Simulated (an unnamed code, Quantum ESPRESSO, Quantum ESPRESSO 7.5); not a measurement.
# Ballistic transmission: Co(111) with two reversed steps (an extrinsic fault)

How well does the junction conduct in the ballistic limit? It is: Co(111) with two reversed steps (an extrinsic fault).

Method: plane-wave DFT, PBE, GBRV ultrasoft pseudopotentials (cross-check by the unnamed code with PAW datasets), in Quantum ESPRESSO 7.5.

## (1) The starting structure

The cell holds 16 atoms: 16 Co. Its edges and angles: a = 2.489 Å, b = 2.489 Å, c = 32.516 Å, α = 90.0°, β = 90.0°, γ = 60.0°. It derives from Co. Regions: left lead, 6 atoms (6 Co); channel, 4 atoms (4 Co); right lead, 6 atoms (6 Co). The structure is stacked along c, and the current runs across the ab planes.

## (2) SCF with pw.x

One periodic cell holds a stretch of lead, the junction and more lead; the atoms stay as built.

Input file scf.in:

```
&control
  prefix = 'scf'
  outdir = './out'
  pseudo_dir = './pseudo'
  calculation = 'scf'
  tprnfor = .true.
/
&system
  ibrav = 0
  nat = 16
  ntyp = 1
  ecutwfc = 40
  ecutrho = 200
  occupations = 'smearing'
  smearing = 'mv'
  degauss = 0.01
  nspin = 2
  starting_magnetization(1) = 0.28
/
&electrons
  conv_thr = 1e-07
  mixing_beta = 0.25
  electron_maxstep = 120
  mixing_mode = 'local-TF'
/
ATOMIC_SPECIES
  Co  58.9332  co_pbe_v1.2.uspp.F.UPF
CELL_PARAMETERS angstrom
  2.48901586977665 0.00000000000000 0.00000000000000
  1.24450793488832 2.15555097364920 0.00000000000000
  0.00000000000000 0.00000000000000 32.51636716075973
ATOMIC_POSITIONS crystal
  Co  0.000000000000 0.000000000000 0.000000000000
  Co  0.333333333000 0.333333333000 0.062500000000
  Co  0.666666667000 0.666666667000 0.125000000000
  Co  0.000000000000 0.000000000000 0.187500000000
  Co  0.333333333000 0.333333333000 0.250000000000
  Co  0.666666667000 0.666666667000 0.312500000000
  Co  0.333333333000 0.333333333000 0.375000000000
  Co  0.000000000000 0.000000000000 0.437500000000
  Co  0.333333333000 0.333333333000 0.500000000000
  Co  0.666666667000 0.666666667000 0.562500000000
  Co  0.000000000000 0.000000000000 0.625000000000
  Co  0.333333333000 0.333333333000 0.687500000000
  Co  0.666666667000 0.666666667000 0.750000000000
  Co  0.000000000000 0.000000000000 0.812500000000
  Co  0.333333333000 0.333333333000 0.875000000000
  Co  0.666666667000 0.666666667000 0.937500000000
K_POINTS automatic
  11 11 1 0 0 0
```

Started as:

```console
$ OMP_NUM_THREADS=1 mpirun -n 4 pw.x -nk 4 -in scf.in > scf.out
```

The log of the run:

```text
Program PWSCF v.7.5 starts
[citation notice left out]

     Parallel version (MPI & OpenMP), running on       4 processor cores
     Number of MPI processes:                 4
     Threads/MPI process:                     1

     MPI processes distributed on     1 nodes
[...]
Current dimensions of program PWSCF are:
     Max number of different atomic species (ntypx) = 10
     Max number of k-points (npk) =  40000
     Max angular momentum in pseudopotentials (lmaxx) =  4
     Message from routine setup:
     using ibrav=0 with symmetry is DISCOURAGED, use correct ibrav instead

     K-points division:     npool     =       4
     Subspace diagonalization in iterative solution of the eigenvalue problem:
     a serial algorithm will be used

     G-vector sticks info
     --------------------
     sticks:   dense  smooth     PW     G-vecs:    dense   smooth      PW
     Sum         313     253     85                56305    40423    7907

     Using Slab Decomposition

     bravais-lattice index     =            0
     lattice parameter (alat)  =       4.7036  a.u.
     unit-cell volume          =    1177.2931 (a.u.)^3
     number of atoms/cell      =           16
     number of atomic types    =            1
     number of electrons       =       272.00
     number of Kohn-Sham states=          163
     kinetic-energy cutoff     =      40.0000  Ry
     charge density cutoff     =     200.0000  Ry
     scf convergence threshold =      1.0E-07
     mixing beta               =       0.2500
     number of iterations used =            8  local-TF  mixing
     Exchange-correlation= SLA  PW   PBE  PBE
                           (   1   4   3   4   0   0   0)

     celldm(1)=   4.703558  celldm(2)=   0.000000  celldm(3)=   0.000000
     celldm(4)=   0.000000  celldm(5)=   0.000000  celldm(6)=   0.000000

     crystal axes: (cart. coord. in units of alat)
               a(1) = (   1.000000   0.000000   0.000000 )
               a(2) = (   0.500000   0.866025   0.000000 )
               a(3) = (   0.000000   0.000000  13.063945 )

     reciprocal axes: (cart. coord. in units 2 pi/alat)
               b(1) = (  1.000000 -0.577350  0.000000 )
               b(2) = (  0.000000  1.154701  0.000000 )
               b(3) = (  0.000000  0.000000  0.076547 )

     PseudoPot. # 1 for Co read from file:
     ./pseudo/co_pbe_v1.2.uspp.F.UPF
     Pseudo is Ultrasoft + core correction, Zval = 17.0
     Generated by new atomic code, or converted to UPF format
     Using radial grid of  863 points,  6 beta functions with:
                l(1) =   0
                l(2) =   0
                l(3) =   1
                l(4) =   1
                l(5) =   2
                l(6) =   2
     Q(r) pseudized with  8 coefficients,  rinner =    1.200   1.200   1.200
                                                       1.200   1.200

     atomic species   valence    mass     pseudopotential
     Co               17.00    58.93320     Co( 1.00)

     Starting magnetic structure
     atomic species   magnetization
     Co              0.280

     12 Sym. Ops., with inversion, found ( 6 have fractional translation)

   Cartesian axes

     site n.     atom                  positions (alat units)
         1        Co     tau(   1) = (   0.0000000   0.0000000   0.0000000  )
         2        Co     tau(   2) = (   0.5000000   0.2886751   0.8164966  )
         3        Co     tau(   3) = (   1.0000000   0.5773503   1.6329932  )
         4        Co     tau(   4) = (   0.0000000   0.0000000   2.4494897  )
         5        Co     tau(   5) = (   0.5000000   0.2886751   3.2659863  )
         6        Co     tau(   6) = (   1.0000000   0.5773503   4.0824829  )
         7        Co     tau(   7) = (   0.5000000   0.2886751   4.8989795  )
         8        Co     tau(   8) = (   0.0000000   0.0000000   5.7154761  )
         9        Co     tau(   9) = (   0.5000000   0.2886751   6.5319726  )
        10        Co     tau(  10) = (   1.0000000   0.5773503   7.3484692  )
        11        Co     tau(  11) = (   0.0000000   0.0000000   8.1649658  )
        12        Co     tau(  12) = (   0.5000000   0.2886751   8.9814624  )
        13        Co     tau(  13) = (   1.0000000   0.5773503   9.7979590  )
        14        Co     tau(  14) = (   0.0000000   0.0000000  10.6144556  )
        15        Co     tau(  15) = (   0.5000000   0.2886751  11.4309521  )
        16        Co     tau(  16) = (   1.0000000   0.5773503  12.2474487  )

     number of k points=    16  Marzari-Vanderbilt smearing, width (Ry)=  0.0100
                       cart. coord. in units 2pi/alat
        k(    1) = (   0.0000000   0.0000000   0.0000000), wk =   0.0082645
        k(    2) = (   0.0000000   0.1049728   0.0000000), wk =   0.0495868
        k(    3) = (   0.0000000   0.2099456   0.0000000), wk =   0.0495868
        k(    4) = (   0.0000000   0.3149183   0.0000000), wk =   0.0495868
        k(    5) = (   0.0000000   0.4198911   0.0000000), wk =   0.0495868
        k(    6) = (   0.0000000   0.5248639   0.0000000), wk =   0.0495868
        k(    7) = (   0.0909091   0.1574592   0.0000000), wk =   0.0495868
        k(    8) = (   0.0909091   0.2624319   0.0000000), wk =   0.0991736
        k(    9) = (   0.0909091   0.3674047   0.0000000), wk =   0.0991736
        k(   10) = (   0.0909091   0.4723775   0.0000000), wk =   0.0991736
[...]
k(   16) = (   0.2727273  -0.5773503   0.0000000), wk =   0.0495868

     Dense  grid:    56305 G-vectors     FFT dimensions: (  24,  24, 288)

     Smooth grid:    40423 G-vectors     FFT dimensions: (  24,  24, 256)

     Estimated max dynamical RAM per process >     274.63 MB

     Estimated total dynamical RAM >    1016.04 MB

     Check: negative core charge=   -0.000062
     Generating pointlists ...
     new r_m :   0.4125 (alat units)  1.9402 (a.u.) for type    1

     Initial potential from superposition of free atoms

     starting charge     255.9999, renormalised to     272.0000
     Starting wfcs are  208 randomized atomic wfcs

     total cpu time spent up to now is       10.0 secs

     per-process dynamical memory:   179.2 Mb

     Self-consistent Calculation

     iteration #  1     ecut=    40.00 Ry     beta= 0.25
     Davidson diagonalization with overlap
     ethr =  1.00E-02,  avg # of iterations =  2.4

     total cpu time spent up to now is       41.7 secs

     total energy              =   -4780.72820494 Ry
     estimated scf accuracy    <     107.79107884 Ry

     total magnetization       =    34.58 Bohr mag/cell
[...]
15.0653  15.1118  15.1367  15.1564  15.2622  15.2688  15.3188  15.3531
    15.3757  15.5169  15.5489  15.5754  15.6374  15.6773  15.7226  15.7623
    15.8064  15.8399  15.8542  15.8549  15.8638  15.8872  15.9087  15.9436
    15.9510  15.9814  16.0103  16.0265  16.0519  16.0763  16.0954  16.1127
    16.1197  16.1352  16.1712  16.1784  16.2654  16.2720  16.3033  16.3236
    16.3365  16.3483  16.3658  16.4357  16.5004  16.5954  16.6195  16.6727
    16.6999  16.7394  16.8483  16.8850  16.8950  16.9357  17.0298  17.1629
    17.1960  17.2124  17.2364  17.4047  17.4155  17.5672  17.5813  17.6353
    17.7067  17.9158  18.3412  18.9349  19.2094  20.2172  20.3339  21.0727
    24.6543  25.8011  25.8315

          k = 0.0000 0.3149 0.0000 (  4998 PWs)   bands (ev):

   -77.8580 -77.8576 -77.8543 -77.8524 -77.8482 -77.8427 -77.8355 -77.8301
   -77.8264 -77.8245 -77.8238 -77.8217 -77.8205 -77.7999 -77.7989 -77.7696
   -41.1981 -41.1932 -41.1835 -41.1757 -41.1712 -41.1678 -41.1639 -41.1591
   -41.1454 -41.1401 -41.1265 -41.1171 -41.1128 -41.1082 -41.1013 -41.0935
   -41.0926 -41.0841 -41.0769 -41.0636 -41.0569 -41.0447 -41.0362 -41.0323
   -41.0306 -41.0258 -41.0212 -41.0194 -41.0162 -41.0152 -41.0073 -41.0038
   -40.9974 -40.9905 -40.9903 -40.9844 -40.9841 -40.9827 -40.9773 -40.9766
   -40.9724 -40.9699 -40.9668 -40.9603 -40.9590 -40.9510 -40.9412 -40.9266
    11.6860  11.7758  11.8167  12.0824  12.1272  12.5580  12.5756  13.0196
    13.1836  13.4228  13.7256  13.7804  13.9596  14.0891  14.2009  14.2790
    14.2902  14.3212  14.3918  14.4402  14.5441  14.5838  14.5966  14.7307
    14.8114  14.9796  15.0227  15.0467  15.0944  15.1505  15.2251  15.2745
    15.3077  15.3539  15.4164  15.5550  15.6201  15.6693  15.7450  15.7995
    15.8138  15.8172  15.8272  15.8427  15.8663  15.9099  15.9539  15.9844
    16.0301  16.0860  16.1205  16.1354  16.2295  16.2578  16.2804  16.3270
    16.3875  16.4755  16.5730  16.5770  16.6852  16.6937  16.7178  16.7548
    16.7662  16.7875  16.7894  16.8285  16.8344  16.8454  16.8522  16.8989
    16.9184  16.9853  17.0056  17.0622  17.0770  17.1208  17.1496  17.1849
    17.2902  17.3886  17.4879  17.5208  17.5417  17.5756  17.6365  17.6697
    18.2403  18.5800  19.1913  19.9857  20.4151  21.6666  21.9071  23.0216
    25.0006  26.4686  26.5361

          k = 0.0000 0.4199 0.0000 (  5054 PWs)   bands (ev):

   -77.8448 -77.8447 -77.8419 -77.8410 -77.8372 -77.8330 -77.8273 -77.8231
   -77.8201 -77.8189 -77.8163 -77.8131 -77.8115 -77.7928 -77.7924 -77.7623
   -41.2181 -41.2141 -41.2129 -41.2080 -41.2053 -41.1968 -41.1954 -41.1882
   -41.1840 -41.1747 -41.1726 -41.1665 -41.1586 -41.1567 -41.1491 -41.1301
   -41.1250 -41.1201 -41.0972 -41.0859 -41.0704 -41.0512 -41.0502 -41.0483
   -41.0482 -41.0430 -41.0378 -41.0377 -41.0312 -41.0294 -41.0226 -41.0182
   -41.0123 -41.0061 -41.0052 -41.0011 -40.9965 -40.9937 -40.9920 -40.9883
   -40.9843 -40.9822 -40.9764 -40.9729 -40.9728 -40.9638 -40.9540 -40.9390
    12.8083  12.8568  12.9130  12.9900  13.0988  13.1143  13.1550  13.1979
    13.2969  13.3904  13.4715  13.7066  13.7324  13.9245  13.9535  13.9794
    14.0315  14.0829  14.1371  14.1706  14.2896  14.3438  14.3450  14.5202
    14.5928  14.8356  14.9570  15.1666  15.3277  15.3954  15.4767  15.5308
    15.5793  15.6057  15.6422  15.6592  15.6634  15.6969  15.7408  15.7598
    15.7801  15.8451  15.8504  15.9547  16.0363  16.0442  16.0997  16.1694
    16.2278  16.2322  16.4351  16.5341  16.5627  16.7491  16.8088  16.8138
    16.8222  17.0253  17.0572  17.1562  17.1759  17.2497  17.2625  17.2808
    17.2868  17.2928  17.3138  17.3219  17.3379  17.3599  17.3644  17.3889
    17.4061  17.4175  17.4193  17.4295  17.4299  17.4854  17.4949  17.5700
    17.6118  17.6190  17.6833  17.6997  17.7053  17.7126  17.8659  18.0959
    18.8916  19.3981  20.1964  20.9959  21.7279  22.7592  23.4726  24.4810
    25.3792  25.6547  26.0782

          k = 0.0000 0.5249 0.0000 (  5044 PWs)   bands (ev):

   -77.8368 -77.8368 -77.8338 -77.8334 -77.8299 -77.8270 -77.8225 -77.8195
   -77.8173 -77.8167 -77.8147 -77.8058 -77.8049 -77.7890 -77.7889 -77.7580
   -41.2526 -41.2485 -41.2400 -41.2349 -41.2313 -41.2293 -41.2214 -41.2195
   -41.2118 -41.2081 -41.2038 -41.1992 -41.1968 -41.1923 -41.1735 -41.1569
   -41.0943 -41.0887 -41.0791 -41.0653 -41.0638 -41.0606 -41.0585 -41.0580
   -41.0562 -41.0531 -41.0520 -41.0491 -41.0476 -41.0407 -41.0322 -41.0316
   -41.0213 -41.0172 -41.0132 -41.0117 -41.0036 -41.0026 -41.0011 -40.9954
   -40.9915 -40.9907 -40.9825 -40.9810 -40.9810 -40.9715 -40.9626 -40.9465
    13.1369  13.1395  13.1711  13.1767  13.2420  13.2821  13.3220  13.3524
    13.4509  13.5300  13.5551  13.5818  13.6569  13.7471  13.7577  13.7898
    13.8364  13.8866  13.9378  13.9580  14.1273  14.1645  14.2023  14.4674
    14.5113  14.8515  14.9544  15.1803  15.2580  15.3772  15.4699  15.5329
    15.5623  15.6194  15.6440  15.6574  15.6714  15.7378  15.8067  15.8406
    15.8821  16.1016  16.1018  16.1433  16.1740  16.2121  16.2377  16.4748
    16.5159  16.7176  16.8241  16.8827  16.8997  16.9301  17.0157  17.2283
    17.2502  17.3372  17.4319  17.4776  17.5068  17.5261  17.5519  17.5575
    17.5677  17.5792  17.5945  17.6044  17.6100  17.6244  17.6313  17.6473
    17.6682  17.6814  17.7100  17.7336  17.7345  17.7498  17.7843  17.8059
    18.0103  18.2677  18.8024  18.8584  19.2351  19.4664  19.5951  19.7120
    19.8835  20.4327  20.6179  21.3037  21.5768  22.0096  22.1564  22.2950
    24.5583  24.6751  24.9071

[...]
the Fermi energy is    18.5042 ev

!    total energy              =   -4775.80515411 Ry
     estimated scf accuracy    <       0.00000005 Ry
     smearing contrib. (-TS)   =      -0.00208271 Ry
     internal energy E=F+TS    =   -4775.80307140 Ry

     The total energy is F=E-TS. E is the sum of the following terms:
     one-electron contribution =   -2481.31912515 Ry
     hartree contribution      =    1415.50691491 Ry
     xc contribution           =    -522.85611400 Ry
     ewald contribution        =   -3187.13474716 Ry

     total magnetization       =    26.26 Bohr mag/cell
     absolute magnetization    =    28.99 Bohr mag/cell

     convergence has been achieved in  20 iterations

     Forces acting on atoms (cartesian axes, Ry/au):

     atom    1 type  1   force =     0.00000000   -0.00000000   -0.00020246
     atom    2 type  1   force =     0.00000000   -0.00000000   -0.00024062
     atom    3 type  1   force =     0.00000000   -0.00000000   -0.00041263
     atom    4 type  1   force =    -0.00000000   -0.00000000   -0.00031074
     atom    5 type  1   force =    -0.00000000   -0.00000000    0.00290438
     atom    6 type  1   force =     0.00000000   -0.00000000   -0.00066293
     atom    7 type  1   force =     0.00000000   -0.00000000    0.00000000
     atom    8 type  1   force =    -0.00000000   -0.00000000    0.00066293
     atom    9 type  1   force =     0.00000000    0.00000000   -0.00290438
     atom   10 type  1   force =     0.00000000   -0.00000000    0.00031074
     atom   11 type  1   force =     0.00000000   -0.00000000    0.00041263
     atom   12 type  1   force =     0.00000000    0.00000000    0.00024062
     atom   13 type  1   force =     0.00000000    0.00000000    0.00020246
     atom   14 type  1   force =     0.00000000   -0.00000000    0.00008385
     atom   15 type  1   force =     0.00000000    0.00000000    0.00000000
     atom   16 type  1   force =     0.00000000    0.00000000   -0.00008385

     Total force =     0.004301     Total SCF correction =     0.002519
     SCF correction compared to forces is large: reduce conv_thr to get better values

[...]
=------------------------------------------------------------------------------=
   JOB DONE.
=------------------------------------------------------------------------------=
```

Wall time 7.7 min (4 MPI ranks of Arm Neoverse V1, shared host); peak memory 1.2 GiB; 31 min of CPU time.

Numbers from this step:

```
free energy            : -64978.1393 eV
Fermi energy           : 18.50 eV
magnetization          : 26.26 μB
absolute magnetization : 28.99 μB
```

The program's own clock; routines nest. Time by routine:

| routine | wall time (s) | calls |
| --- | --- | --- |
| PWSCF | 459.1 | 1 |
| electrons | 445.6 | 1 |
| c_bands | 390.5 | 20 |
| cegterg | 363.7 | 160 |
| h_psi | 205.1 | 437 |
| fftw | 155.4 | 142410 |
| vloc_psi | 138.9 | 437 |
| calbec | 49.45 | 629 |
| sum_band | 49.11 | 20 |
| h_psi:calbec | 32.23 | 437 |
| s_psi | 32.19 | 437 |
| add_vuspsi | 32.18 | 437 |
| cdiaghg | 17.25 | 429 |
| init_run | 9.93 | 1 |

The run needed 20 iterations to bring the estimated error under 1e-07 Ry; the largest force on any atom, held or free, is 0.07 eV/Å. The cell keeps a moment of 26.3 μB.

[end of part 1 of 4]

[Logs are printed without paths, hosts, clocks, repeated set-up lines and the standing remarks that a program may print on its own settings, such as how far it seeks lower states.]

[Hosts, paths, dates, database ids (printed as entryN), source tags and the programs' standing remarks are cut or masked in the printed files.]

[Maps of the electrostatic potential energy from the unnamed code leave out the sawtooth potential of an applied field or a dipole correction, so their vacuum need not be flat; planar profiles and work functions include it.]
